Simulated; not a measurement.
**TiCdH₂, settings compared**

The command:

```bash
dft run input.yaml --threads 1 --pin off --max-ram 2560MiB --backend cpu --events-out ev --progress --plain --runs-dir out
```

input.yaml:

```yaml
crystal:
  lattice:
    - [5.194102, 0.0, 0.0]
    - [-0.636013, 5.14279, 0.0]
    - [0.0, 0.0, 3.127714]
  atoms:
    - { symbol: H, position: [0.0, 0.0, 0.0] }
    - { symbol: Ti, position: [0.274, 0.231, 0.5] }
    - { symbol: Ti, position: [0.726, 0.769, 0.5] }
    - { symbol: H, position: [0.5, 0.0, 0.0] }
    - { symbol: H, position: [0.0, 0.5, 0.5] }
    - { symbol: H, position: [0.5, 0.5, 0.0] }
    - { symbol: Cd, position: [0.2, 0.736, 0.0] }
    - { symbol: Cd, position: [0.8, 0.264, 0.0] }
  symmetry: { tolerance: 0.0003 }
kpoints:
  mp_grid: { grid: [4, 4, 6], shift: [0, 0, 0] }
magnetization:
  spin_polarized: false
scf:
  occupations: { method: fermi_dirac }
hamiltonian:
  pseudopotentials: { kind: paw }
  xc: pbe
basis:
  ecutwfc: 420
output:
  forces: true
  stress: true
  eigenvalues: true
```

Origin of the cell: a known structure type with other elements, at an estimated volume, so it need not be a known compound.

The smearing width isn't typed, so it takes its default of 0.1 eV.

Output of this run (shortened):

```
SCF iter   1: F=—  HF=-21569.330764 eV  Δρ=1.07e-2  dr2=1.48e-1
SCF iter   2: F=—  HF=-21569.314295 eV  Δρ=5.30e-3  dr2=3.88e-2
SCF iter   3: F=—  HF=-21569.307857 eV  Δρ=1.25e-3  dr2=2.49e-3
SCF iter   4: F=—  HF=-21569.307425 eV  Δρ=4.09e-4  dr2=1.14e-4
SCF iter   5: F=—  HF=-21569.307402 eV  Δρ=9.31e-5  dr2=7.19e-6
SCF iter   6: F=—  HF=-21569.307409 eV  Δρ=3.01e-5  dr2=8.49e-7
SCF iter   7: F=-21569.307409 eV  HF=-21569.307409 eV  Δρ=7.39e-6  dr2=5.39e-8
SCF 1 converged in 7 iterations: F = -21569.307409 eV  dr2 = 5.39e-8
SCF converged after 7 iterations
Free energy (F): -21569.307409 eV
Harris-Foulkes:  -21569.307409 eV  (|F-HF|=2.73e-8)
Internal energy: -21569.173355 eV  (E = F + TS)
E sigma→0 (E₀):  -21569.240382 eV
Entropy (-TS):   -0.134054 eV (-16.757 meV/atom)
Fermi energy:    14.488650 eV
--- Per-component energies (eV) ---
  E_band       = -1095.174735
  E_kinetic    = 1610.310590
  E_local      = -7828.446359  (includes V_loc(G=0)·N_el)
  E_nonlocal   = 89.333951
  E_hartree    = 3595.004187
  E_xc         = -587.340549
  E_vxc        = -738.106072  (∫ρ·V_xc dr)
  E_paw        = -10260.400648  (= ΣΔE_a)
  E_vpaw       = -1418.278712  (= ΣTr[D̂ρ^β])
  E_aug_tail   = -0.003976  (compensation charges beyond the density's cutoff)
  E_ewald      = -8187.630552
  E_smearing   = -0.134054  (= −TS)
  Σ components = -21569.307409   (vs F -21569.307409, Δ=0.00e0)
--- Forces (eV/Å), atoms counted from 1 ---
  atom   1  H      0.000000     0.000000     0.000000
  atom   2  Ti     0.496441     0.336741     0.000000
  atom   3  Ti    -0.496441    -0.336741     0.000000
  atom   4  H      0.000000     0.000000     0.000000
  atom   5  H      0.000000     0.000000     0.000000
  atom   6  H      0.000000     0.000000     0.000000
  atom   7  Cd     1.060349    -1.060100     0.000000
  atom   8  Cd    -1.060349     1.060100     0.000000
  max |Σ_I F_I| component: 2.22e-16 eV/Å
--- Stress (GPa, compression-positive) ---
        6.245714      -2.015690       0.000000
       -2.015690       7.478181       0.000000
        0.000000       0.000000      -4.412446
  P = ⅓ Tr σ = 3.1038 GPa (31.038 kbar)
```

The same input was run again with these changes:

1. `hamiltonian.xc` pbe → revpbe; `scf.convergence.dr2_threshold` default → 1.0e-08
2. `kpoints.mp_grid.shift` [0, 0, 0] → [0.5, 0.5, 0.5]; `scf.initial_density.chi_scale` default → 0.3
3. `kpoints.mp_grid.grid` [4, 4, 6] → [5, 5, 8]

| run | end | SCF iterations | P (GPa) | max force component (eV/Å) | moment (μB) | ΔE(σ→0) (meV/atom) |
| --- | --- | --- | --- | --- | --- | --- |
| base | converged | 7 | 3.10 | 1.060 | – | 0 |
| 1 | converged | 8 | 5.32 | 1.078 | – | – |
| 2 | converged | 9 | 3.27 | 1.078 | – | 5.06 |
| 3 | converged | 7 | 3.21 | 1.071 | – | 2.45 |

Energies are compared only where functional, datasets, charge and starting cell are the same.

Caveats of the base run: no moments, though an odd count or open d shells may carry them; the k mesh is coarse if the cell is a metal.

Run 1: forces of this functional can be a tenth off on datasets made under PBE.

The base run ran for 7 s on 1 thread of Arm Neoverse V2, on a shared host, peak memory 0.4 GiB, from the program's own first density.
